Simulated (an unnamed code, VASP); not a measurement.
**MgI2 in VASP and in the unnamed code**

```xyz
3
Lattice="4.2006 0.0000 0.0000 -2.1003 3.6378 0.0000 0.0000 0.0000 32.0000" Properties=species:S:1:pos:R:3 pbc="T T T"
Mg    0.0000    0.0000   16.0000
I     0.0000    2.4252   17.8273
I     0.0000    2.4252   14.1727
```

Change from the starting cell: biaxial strain +0.040, atoms relaxed.

Alike in both runs: functional PBE; dispersion D3(BJ); k mesh 6 × 6 × 1; occupations gaussian, width 0.02 eV; no spin polarisation.

The unnamed code relaxed the structure, and its values are those at the end. VASP's run is a single point on that final structure, the one shown.

|  | VASP | unnamed code |
| --- | --- | --- |
| version | VASP 6.6.1 | unnamed code |
| potentials or method | VASP PAW PBE potentials, release 64 (Mg, I) | scalar-relativistic, plane waves, PAW |
| plane-wave cutoff (eV) | 520 | 420 |
| valence electrons in the cell | 16 | 44 |

|  | VASP | unnamed code | unnamed code less VASP |
| --- | --- | --- | --- |
| gap on the k mesh at the Fermi level (eV) | 2.91 | 2.93 | +0.018 |
| least direct gap on the mesh (eV) | 2.91 | 2.93 | +0.018 |
| rms of the force components (eV/Å) | 0.005 | 0.001 | -0.0038 |

The two sets of potentials don't hold the same shells in valence. The unnamed code warned: «stress_scf_threshold_loose».

Caveats: spin-orbit coupling is left out, which moves the levels of the heavy elements.
